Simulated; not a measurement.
Input and output of a zone-centre phonon calculation by perturbation theory on YOF (PbFCl type) (a PAW code, PBEsol). Cell and atoms come from a relaxation with PBEsol.

Input (YAML):
```yaml
crystal:
  lattice:
    - [3.8504621748, 0.0, 0.0]
    - [0.0, 3.8504621748, 0.0]
    - [0.0, 0.0, 5.4572359421]
  atoms:
    - { symbol: O, position: [0.5, 0.5, 0.0] }
    - { symbol: O, position: [0.0, 0.0, 0.0] }
    - { symbol: "Y", position: [0.5, 0.0, 0.8030378565] }
    - { symbol: "Y", position: [0.0, 0.5, 0.1969621435] }
    - { symbol: F, position: [0.5, 0.0, 0.4017748701] }
    - { symbol: F, position: [0.0, 0.5, 0.5982251299] }
kpoints:
  mp_grid: { grid: [6, 6, 4] }
hamiltonian:
  xc: pbesol
scf:
  occupations: { method: fixed }
phonons:
  method: dfpt
  dielectric: true
  qpoints: [[0, 0, 0]]
  rigid_motions: translations
```

Wall time 53 s on 1 × NVIDIA H100 80GB HBM3 with 2 threads of AMD EPYC 7R13 Processor (Zen 3), on a shared host, load about 3.2 per core; peak host memory 1.8 GiB.

Question: Predict the output.

Answer: The log, with set-up remarks and timings taken out:
```
Functional definition: PBEsol
  exchange = pbesol_x
  correlation = pbesol_c
Crystal: 6 atoms, lattice volume = 80.909 Å³
Basis set: ecut = 420 eV, 1563 PW (Γ)
Bands: 30, of which v1, the nominal top of the filled ones, is band 24 counted from 1 (23 counted from 0)
Symmetry: 16 space group operations
k-points: 56 of 144 (irreducible under 2 space group operations, time reversal used)
preconditioner: auto → Resta (q_TF=auto, 2.501 Å⁻¹)  ε∞=3.7  [insulator: Δε(μ)=4.648 eV  ℏωp=27.4 eV]
SCF 1 converged in 9 iterations: F = -10325.047482 eV  dr2 = 3.18e-11
SCF converged after 9 iterations
Free energy (F): -10325.047482 eV
Fermi energy:    7.608056 eV
--- Phonons (Γ-DFPT): 6 representative perturbations + reference ---
  Γ frequencies (cm⁻¹): -93.12 -93.12 0.00 0.00 0.00 119.96 119.96 212.19 212.19 264.91 351.13 371.22 374.67 414.96 414.96 524.00 548.89 548.89
  ε∞ (high-frequency dielectric tensor):
        3.550663     0.000000     0.000000
        0.000000     3.550663     0.000000
        0.000000     0.000000     3.186612
  Born effective charges Z* (e; rows j = field, columns β = displacement):
    site 0:
        -2.63937    0.00000    0.00000
         0.00000   -2.63937    0.00000
         0.00000    0.00000   -1.53865
    site 1:
        -2.63937    0.00000    0.00000
         0.00000   -2.63937    0.00000
         0.00000    0.00000   -1.53865
    site 2:
         3.72158    0.00000    0.00000
         0.00000    3.72158    0.00000
         0.00000    0.00000    3.38813
    site 3:
         3.72158    0.00000    0.00000
         0.00000    3.72158    0.00000
         0.00000    0.00000    3.38813
    site 4:
        -1.08221    0.00000    0.00000
         0.00000   -1.08221    0.00000
         0.00000    0.00000   -1.84949
    site 5:
        -1.08221    0.00000    0.00000
         0.00000   -1.08221    0.00000
         0.00000    0.00000   -1.84949
  optical modes at Γ without the LO–TO term, one row a degenerate level:
      ω (cm⁻¹)  modes    IR ((D/Å)²/amu)
        -93.12      2             9.2173
        119.96      2             0.0000
        212.19      2             0.0000
        264.91      1             0.0000
        351.13      1            17.9110
        371.22      1             0.0000
        374.67      1             0.0000
        414.96      2            51.0298
        524.00      1             3.1821
        548.89      2             0.0000
  optical modes at Γ + LO–TO along q̂ = [1.0000, 0.0000, 0.0000]:
      ω (cm⁻¹)  modes    IR ((D/Å)²/amu)
        -93.12      1             4.6086
         85.17      1             0.9494
        119.96      2             0.0000
        212.19      2             0.0000
        264.91      1             0.0000
        351.13      1            17.9110
        371.22      1             0.0000
        374.67      1             0.0000
        414.96      1            25.5149
        524.00      1             3.1821
        548.89      2             0.0000
        616.37      1            29.1742
  optical modes at Γ + LO–TO along q̂ = [0.0000, 1.0000, 0.0000]: as above
  optical modes at Γ + LO–TO along q̂ = [0.0000, 0.0000, 1.0000]:
      ω (cm⁻¹)  modes    IR ((D/Å)²/amu)
        -93.12      2             9.2173
        119.96      2             0.0000
        212.19      2             0.0000
        264.91      1             0.0000
        371.22      1             0.0000
        374.67      1             0.0000
        414.96      2            51.0298
        471.18      1             4.8878
        548.89      2             0.0000
        591.89      1            16.2054
```
Iteration counts and the last digits belong to this one run.

One optical level at Γ is imaginary (93i cm⁻¹, printed negative): the cell isn't a minimum and would distort. The clamped-ion dielectric constant comes out as 3.55 along x and y, 3.19 along z. Born charges, averaged over directions: O -2.27, Y +3.61, F -1.34 e. The program notes that the ground state's band table doesn't vouch for all the bands that the response reads.

No spin polarisation. The prototype was imposed, so other structures may be more stable.
